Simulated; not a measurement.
**Equation of state of rhodium, omega (AlB2-type)**

The calculation used an electronic-structure code, DFT, PBE, plane waves (420 eV) with PAW, scalar-relativistic.

The cell is scaled uniformly from the relaxed one, with fractional coordinates and shape fixed. Energies are extrapolated to zero smearing, pressures are those at the given smearing. Magnetic state: spin not included.

```json
{"V (Å³/atom)": "12.733", "E − E₀ (meV/atom)": "193.7", "P (GPa)": "42.02"}
{"V (Å³/atom)": "13.311", "E − E₀ (meV/atom)": "76.8", "P (GPa)": "24.45"}
{"V (Å³/atom)": "13.890", "E − E₀ (meV/atom)": "16.4", "P (GPa)": "10.70"}
{"V (Å³/atom)": "14.469", "E − E₀ (meV/atom)": "0.0", "P (GPa)": "-0.06"}
{"V (Å³/atom)": "15.048", "E − E₀ (meV/atom)": "18.2", "P (GPa)": "-8.45"}
{"V (Å³/atom)": "15.626", "E − E₀ (meV/atom)": "63.1", "P (GPa)": "-14.97"}
{"V (Å³/atom)": "16.205", "E − E₀ (meV/atom)": "128.8", "P (GPa)": "-20.00"}
```

Problem. Fit a third-order Birch-Murnaghan equation.

Solution. V₀ = 14.43 Å³/atom, B₀ = 240 GPa, B₀′ = 5.2.

Cost: 7 timed runs behind this (PBE equation of state; inputs of 3 atoms) took 12 to 16 s of wall time each (median 13 s), on one thread (processor not recorded). The program was a development build.
